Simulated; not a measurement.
# BP (F-43m): how far a G0W0 gap depends on its settings, part 2 of 2

Plane waves. Earlier steps stand in the parts before.

## 3. From PBE, 30 empty bands, 40 eV

input.yaml reads:

```yaml
crystal:
  lattice:
    - [0.0, 2.2683156724, 2.2683156724]
    - [2.2683156724, 0.0, 2.2683156724]
    - [2.2683156724, 2.2683156724, 0.0]
  atoms:
    - { symbol: B, position: [0.0, 0.0, 0.0] }
    - { symbol: P, position: [0.25, 0.25, 0.25] }
kpoints:
  mp_grid: { grid: [4, 4, 4] }
hamiltonian:
  xc: pbe
scf:
  occupations: { method: fixed }
gw:
  n_empty_bands: 30
  ecut_chi: 40
  qp_bands: [v1, c1]
  qp_kpoints: band_edges
  screening: { model: contour_deformation }
```

The run is started by

```sh
$ dft run input.yaml --threads 4 --pin off --max-ram 3686MiB --backend cpu --events-out ev --progress --plain --runs-dir out
```

Log:

```text
Warning: RAYON_NUM_THREADS=4 ignored (pool sized by the plan → 4); use --threads N
Engine: dft, aarch64-unknown-linux-gnu
Pseudopotentials: kind: paw
Pseudopotential: B, paw, valence charge 3, recommended cutoff 420 eV (normal), B.paw
Pseudopotential: P, paw, valence charge 5, recommended cutoff 420 eV (normal), P.paw
Functional definition: PBE
  parameter kappa = 0.804
  parameter beta = 0.06672455060314922
  exchange = pbe_x(kappa = kappa, mu = beta*pi^2/3)
  correlation = pbe_c(beta = beta)
Crystal: 2 atoms, lattice volume = 23.342 Å³
Basis set: ecut = 420 eV, 459 PW (Γ)
Bands: 8, of which v1, the nominal top of the filled ones, is band 4 counted from 1 (3 counted from 0)
Symmetry: 24 space group operations
Space group: F-43m (ITA 216), of the structure as read, at distance tolerance 2.9e-5 Å
k-points: 8 of 64 (time reversal used)
Non-local potential: B, projectors of the file, l = 0: 2, l = 1: 2, l = 2: 1
Non-local potential: P, projectors of the file, l = 0: 2, l = 1: 2, l = 2: 2
PAW form: soft (Blöchl's): semilocal exchange-correlation on the pseudo side does not see the compensation charge
PAW one-centre angular grid: B, 110 points (default); XC on 64 Gauss nodes
PAW one-centre angular grid: P, 110 points (default); XC on 64 Gauss nodes
Initial density: superposition of atomic densities (neutral atoms: chi_scale 0, normalization atom), corrected by the library's trained network
Initial wavefunctions: pseudopotential atomic-orbital guess
Functional: x = pbe(κ = 0.804, μ = 0.2195149727645171), c = pbe(β = 0.06672455060314922)
SCF iter   1: F=—  HF=-912.275146 eV  |F-HF|=—  |Δ(HF+E_count)|=         —  Δρ=2.00e-3  dr2=1.05e-3  ethr=1.77e-3  ⟨swp⟩=4.9  Hψ=464  notcnv=0  defer=14
preconditioner: auto → none  [insulator: Δε(μ)=1.330 eV  Ē_g=12.721 eV  n_scr=0 (ndim 8)  ℏωp=21.7 eV  f_vac=0.000  ε∞_Penn≈3.9]
SCF iter   2: F=—  HF=-912.275026 eV  |F-HF|=—  |Δ(HF+E_count)|=   1.20e-4  Δρ=1.02e-3  dr2=2.52e-4  ethr=1.31e-5  ⟨swp⟩=2.4  Hψ=181  notcnv=0  defer=13
SCF iter   3: F=—  HF=-912.275039 eV  |F-HF|=—  |Δ(HF+E_count)|=   1.26e-5  Δρ=6.28e-4  dr2=1.20e-4  ethr=3.15e-6  ⟨swp⟩=2.0  Hψ=109  notcnv=0  defer=13
SCF iter   4: F=—  HF=-912.275003 eV  |F-HF|=—  |Δ(HF+E_count)|=   3.61e-5  Δρ=1.54e-4  dr2=5.94e-6  ethr=1.50e-6  ⟨swp⟩=2.0  Hψ=91  notcnv=0  defer=12
SCF iter   5: F=—  HF=-912.275002 eV  |F-HF|=—  |Δ(HF+E_count)|=   3.66e-7  Δρ=6.17e-5  dr2=1.15e-6  ethr=7.43e-8  ⟨swp⟩=2.1  Hψ=93  notcnv=0  defer=10
SCF iter   6: F=—  HF=-912.275002 eV  |F-HF|=—  |Δ(HF+E_count)|=   3.01e-7  Δρ=2.28e-5  dr2=1.56e-7  ethr=1.44e-8  ⟨swp⟩=1.8  Hψ=81  notcnv=0  defer=10
SCF iter   7: F=-912.275002 eV  HF=-912.275002 eV  |F-HF|=5.93e-9  |Δ(HF+E_count)|=   4.56e-8  Δρ=5.25e-6  dr2=8.18e-9  ethr=1.25e-9  ⟨swp⟩=6.2  Hψ=300  notcnv=0
SCF 1 converged in 7 iterations: F = -912.275002 eV  dr2 = 8.18e-9
NSCF: frozen V_eff on 8 k-points
G₀W₀ screening: q 1/8
G₀W₀ screening: q 2/8 (q-point 5)
G₀W₀ screening: q 3/8 (q-point 6)
G₀W₀ screening: q 4/8 (q-point 2)
G₀W₀ screening: q 5/8 (q-point 4)
G₀W₀ screening: q 6/8 (q-point 8)
G₀W₀ screening: q 7/8 (q-point 3)
G₀W₀ screening: q 8/8 (q-point 7)
G₀W₀ self-energy: k 1/5
G₀W₀ self-energy: k 2/5
G₀W₀ self-energy: k 3/5
G₀W₀ self-energy: k 4/5
G₀W₀ self-energy: k 5/5
NSCF: frozen V_eff on 1 k-points
SCF converged after 7 iterations
Free energy (F): -912.275002 eV
Harris-Foulkes:  -912.275002 eV  (|F-HF|=5.93e-9)
Internal energy: -912.275002 eV  (E = F + TS)
E sigma→0 (E₀):  -912.275002 eV
Fermi energy:    9.317566 eV
--- Per-component energies (eV) ---
  E_band       = 22.672288
  E_kinetic    = 122.502036
  E_local      = -68.410826  (includes V_loc(G=0)·N_el)
  E_nonlocal   = 44.855197
  E_hartree    = 17.307462
  E_xc         = -94.975148
  E_vxc        = -100.673280  (∫ρ·V_xc dr)
  E_paw        = -647.976076  (= ΣΔE_a)
  E_vpaw       = -10.215623  (= ΣTr[D̂ρ^β])
  E_aug_tail   = 0.000000  (compensation charges beyond the density's cutoff)
  E_ewald      = -285.577648
  E_smearing   = -0.000000  (= −TS)
  E_closure    = 0.000000  (closes the sum)
  Σ components = -912.275002   (vs F -912.275002, Δ=0.00e0)
--- Band table (eV; the first three rows and the last of 8) ---
  k-point 0: bands = ["-6.1613", "9.3176", "9.3176", "9.3176", "12.7051", "12.7051", "12.7051", "16.7043"]
  k-point 1: bands = ["-5.0549", "4.4619", "8.1972", "8.1972", "13.3108", "14.0643", "14.0643", "18.9303"]
  k-point 2: bands = ["-2.8315", "0.2649", "7.5553", "7.5553", "13.0911", "14.0068", "14.0068", "19.4291"]
  k-point 7: bands = ["-1.0242", "1.2508", "3.6244", "3.8320", "14.6306", "16.0608", "16.5518", "16.7489"]
--- G₀W₀: contour deformation, 6 samples at zero and on the imaginary axis and 1 off it, 64 q-points, 30 empty bands' worth ---
  eigenvalues of the whole cell's RPA ε∞ on this k-mesh (on a slab, of 1 + 4πα/V) = 13.4528, 13.4528, 13.4528; static W/v taken at q = 0 is 0.074334
  bands read: the sum over 34 bands ends inside a degenerate multiplet in 3 slots, whose members it reads at an even weight; the widest, k=0: bands 33 to 35 (counted from 1) at 2/3 each
  gw.qp_kpoints: band_edges: 5 of 8 stored k-points solved, in 1 pass; an edge of the gap read off the rows below is read off those points alone
    valence top: of the k-points left out ik 5 came nearest to being solved in a further pass, in band 4 (counted from 1, as in the quasiparticle table): it holds the edge there only if its correction is more favourable than any solved in that band by at least 1.941 eV; those differ by 0.338 eV
    conduction bottom: of the k-points left out ik 4 came nearest to being solved in a further pass, in band 5 (counted from 1, as in the quasiparticle table): it holds the edge there only if its correction is more favourable than any solved in that band by at least 1.200 eV; those differ by 0.413 eV
    ik  band        ε_KS         Σx   Σc(E_QP)       V_xc       Z   E_QP_lin       E_QP  E_QP is
     0     4      9.3176   -16.7423     2.1178   -14.8120  0.7992     9.5049     9.5051  root
     0     5     12.7051    -8.4579    -4.2918   -13.5811  0.7971    13.5425    13.5365  root
     1     4      8.1972   -16.8601     2.3733   -14.5819  0.7933     8.2923     8.2923  root
     1     5     13.3108    -8.6890    -4.5382   -14.0090  0.7956    14.1001    14.0925  root
     2     4      7.5553   -17.2280     2.6813   -14.5825  0.7886     7.5911     7.5911  root
     2     5     13.0911    -8.8475    -4.5901   -14.1848  0.7953    13.8438    13.8383  root
     3     4      6.5761   -16.9402     2.8314   -14.0579  0.7815     6.5252     6.5252  root
     3     5     11.1171    -7.7929    -4.0672   -12.4398  0.8051    11.6994    11.6969  root
     6     4      5.1910   -17.4349     3.4088   -13.8752  0.7664     5.0397     5.0401  root
     6     5     10.6312    -7.1003    -4.1204   -11.6393  0.8070    11.0510    11.0497  root
```

It took 1.2 s on 4 threads of Arm Neoverse N1, shared host; peak memory 0.26 GiB.

On its 4×4×4 mesh the gap goes from 1.31 eV (PBE) to 1.54 eV, a shift of +0.23 eV, with 30 empty bands and a screening cutoff of 40 eV. The renormalisation factors Z of the two edge bands lie between 0.77 and 0.81.

## 4. From LDA, 60 empty bands, 2000 eV

Changes to input.yaml since step 3:

```diff
@@ -11,3 +11,3 @@
 hamiltonian:
-  xc: pbe
+  xc: lda
 scf:
@@ -15,4 +15,4 @@
 gw:
-  n_empty_bands: 30
-  ecut_chi: 40
+  n_empty_bands: 60
+  ecut_chi: 2000
   qp_bands: [v1, c1]
```

The run is started by

```sh
$ dft run input.yaml --threads 4 --pin off --max-ram 3686MiB --backend cpu --events-out ev --progress --plain --runs-dir out
```

Log:

```text
Warning: RAYON_NUM_THREADS=4 ignored (pool sized by the plan → 4); use --threads N
Engine: dft, aarch64-unknown-linux-gnu
Pseudopotentials: kind: paw
Pseudopotential: B, paw, valence charge 3, recommended cutoff 420 eV (normal), B.paw
Pseudopotential: P, paw, valence charge 5, recommended cutoff 420 eV (normal), P.paw
Functional definition: SPW92
  exchange = slater_x
  correlation = pw_c
Crystal: 2 atoms, lattice volume = 23.342 Å³
Basis set: ecut = 420 eV, 459 PW (Γ)
Bands: 8, of which v1, the nominal top of the filled ones, is band 4 counted from 1 (3 counted from 0)
Symmetry: 24 space group operations
Space group: F-43m (ITA 216), of the structure as read, at distance tolerance 2.9e-5 Å
k-points: 8 of 64 (time reversal used)
Non-local potential: B, projectors of the file, l = 0: 2, l = 1: 2, l = 2: 1
Non-local potential: P, projectors of the file, l = 0: 2, l = 1: 2, l = 2: 2
PAW form: soft (Blöchl's): semilocal exchange-correlation on the pseudo side does not see the compensation charge
PAW frozen core: B, regenerated for the run's functional, and the local potential with it (the file was generated under x = pbe(κ = 0.804, μ = 0.2195149727645171), c = pbe(β = 0.06672455060314922))
PAW frozen core: P, regenerated for the run's functional, and the local potential with it (the file was generated under x = pbe(κ = 0.804, μ = 0.2195149727645171), c = pbe(β = 0.06672455060314922))
PAW one-centre angular grid: B, 110 points (default); XC on 64 Gauss nodes
PAW one-centre angular grid: P, 110 points (default); XC on 64 Gauss nodes
Initial density: superposition of atomic densities (neutral atoms: chi_scale 0, normalization atom), corrected by the library's trained network
Initial wavefunctions: pseudopotential atomic-orbital guess
Functional: x = slater, c = lda
SCF iter   1: F=—  HF=-876.454834 eV  |F-HF|=—  |Δ(HF+E_count)|=         —  Δρ=4.72e-3  dr2=4.16e-3  ethr=1.77e-3  ⟨swp⟩=5.1  Hψ=467  notcnv=0  defer=14
preconditioner: auto → none  [insulator: Δε(μ)=1.292 eV  Ē_g=12.620 eV  n_scr=0 (ndim 8)  ℏωp=21.7 eV  f_vac=0.000  ε∞_Penn≈4.0]
SCF iter   2: F=—  HF=-876.453546 eV  |F-HF|=—  |Δ(HF+E_count)|=   1.29e-3  Δρ=2.10e-3  dr2=7.01e-4  ethr=5.20e-5  ⟨swp⟩=2.9  Hψ=176  notcnv=0  defer=13
SCF iter   3: F=—  HF=-876.453313 eV  |F-HF|=—  |Δ(HF+E_count)|=   2.32e-4  Δρ=8.10e-4  dr2=7.44e-5  ethr=8.77e-6  ⟨swp⟩=2.6  Hψ=109  notcnv=0  defer=13
SCF iter   4: F=—  HF=-876.453294 eV  |F-HF|=—  |Δ(HF+E_count)|=   1.86e-5  Δρ=1.52e-4  dr2=4.92e-6  ethr=9.31e-7  ⟨swp⟩=2.0  Hψ=96  notcnv=0  defer=13
SCF iter   5: F=—  HF=-876.453294 eV  |F-HF|=—  |Δ(HF+E_count)|=   8.22e-7  Δρ=4.17e-5  dr2=5.30e-7  ethr=6.16e-8  ⟨swp⟩=2.6  Hψ=94  notcnv=0  defer=13
SCF iter   6: F=-876.453293 eV  HF=-876.453294 eV  |F-HF|=2.73e-8  |Δ(HF+E_count)|=   1.64e-7  Δρ=1.13e-5  dr2=3.60e-8  ethr=1.25e-9  ⟨swp⟩=6.8  Hψ=319  notcnv=0
SCF 1 converged in 6 iterations: F = -876.453293 eV  dr2 = 3.60e-8
NSCF: frozen V_eff on 8 k-points
G₀W₀ screening: q 1/8
G₀W₀ screening: q 2/8 (q-point 5)
WARN: the run was ended behind the SCF: a stop after 1 completed screening wavevectors. The result of record stands; what else was asked for is given out only as far as it was finished by then, or is formed of that. The run will not end as completed
SCF converged after 6 iterations
Free energy (F): -876.453293 eV
Harris-Foulkes:  -876.453294 eV  (|F-HF|=2.73e-8)
Internal energy: -876.453293 eV  (E = F + TS)
E sigma→0 (E₀):  -876.453293 eV
Fermi energy:    9.108839 eV
--- Per-component energies (eV) ---
  E_band       = 21.223454
  E_kinetic    = 122.832247
  E_local      = -70.599516  (includes V_loc(G=0)·N_el)
  E_nonlocal   = 46.715678
  E_hartree    = 17.209896
  E_xc         = -94.508933
  E_vxc        = -100.684531  (∫ρ·V_xc dr)
  E_paw        = -612.688203  (= ΣΔE_a)
  E_vpaw       = -11.459980  (= ΣTr[D̂ρ^β])
  E_aug_tail   = -0.000000  (compensation charges beyond the density's cutoff)
  E_ewald      = -285.577648
  E_core_change = 0.163186  (= ΣΔE_core)
  E_smearing   = -0.000000  (= −TS)
  E_closure    = 0.000000  (closes the sum)
  Σ components = -876.453293   (vs F -876.453293, Δ=0.00e0)
--- Band table (eV; the first three rows and the last of 8) ---
  k-point 0: bands = ["-6.3118", "9.1088", "9.1088", "9.1088", "12.4673", "12.4673", "12.4673", "16.4697"]
  k-point 1: bands = ["-5.2062", "4.2731", "7.9932", "7.9932", "13.0664", "13.8168", "13.8168", "18.5880"]
  k-point 2: bands = ["-2.9754", "0.0746", "7.3553", "7.3553", "12.8641", "13.7554", "13.7554", "19.0005"]
  k-point 7: bands = ["-1.1938", "1.1614", "3.3941", "3.5968", "14.3214", "15.7369", "16.2550", "16.5324"]
Error: SIGTERM received: cancelled by the caller after 1 completed screening wavevectors, in an analysis behind the self-consistent cycle: that cycle's result was reported, and what else the deck asks for behind it is given out only as far as it was finished by then, or is formed of that: a new run makes the rest, from the state that this one saved, where it saved one
```

It took 1.9 min on 4 threads of Arm Neoverse N1, shared host.

Time ran out before the end; no value is taken from it. The screening cutoff exceeds what the wave-function basis carries.

## 5. From HSE06, 100000 empty bands, 80 eV

Changes to input.yaml since step 4:

```diff
@@ -11,3 +11,3 @@
 hamiltonian:
-  xc: lda
+  xc: hse06
 scf:
@@ -15,4 +15,4 @@
 gw:
-  n_empty_bands: 60
-  ecut_chi: 2000
+  n_empty_bands: 100000
+  ecut_chi: 80
   qp_bands: [v1, c1]
```

The run is started by

```sh
$ dft run input.yaml --threads 4 --pin off --max-ram 3686MiB --backend cpu --events-out ev --progress --plain --runs-dir out
```

Log:

```text
Error: inconsistent input (gw.n_empty_bands, basis.ecutwfc): the count of 100004 bands up to the last of gw.n_empty_bands exceeds the smallest per-k basis n_pw = 443 of the GW NSCF pass (the SCF k-mesh) (at k = [0.000000, 0.250000, -0.250000] in reciprocal lattice vectors) — raise basis.ecutwfc, or ask for fewer bands where the run can do with them
```

Wall time 0.61 s (4 threads of Arm Neoverse N1, shared host); peak memory 0.13 GiB.

The program ended this run without a value; the message names the cause. The input asks for more bands than the basis holds.

## 6. Results

The summary covers parts 1 to 2.

| start | potentials | frequencies | empty bands | cutoff (eV) | mesh | Kohn-Sham gap (eV) | G0W0 gap (eV) |
| --- | --- | --- | --- | --- | --- | --- | --- |
| PBE | PAW | full | 15 | 60 | 4×4×4 | 1.31 | 1.72 |
| PBE | PAW | full | 30 | 40 | 4×4×4 | 1.31 | 1.54 |

Gaps are those on each run's own mesh. Runs that failed or were set aside have no row.

What this shows: Over the runs in the table the G0W0 gap on the mesh spans 1.54 to 1.72 eV, and the shift from the starting levels +0.23 to +0.41 eV; where more than one setting differs between two runs, no single one explains their difference. G0W0 values are finite-basis, finite-mesh values.
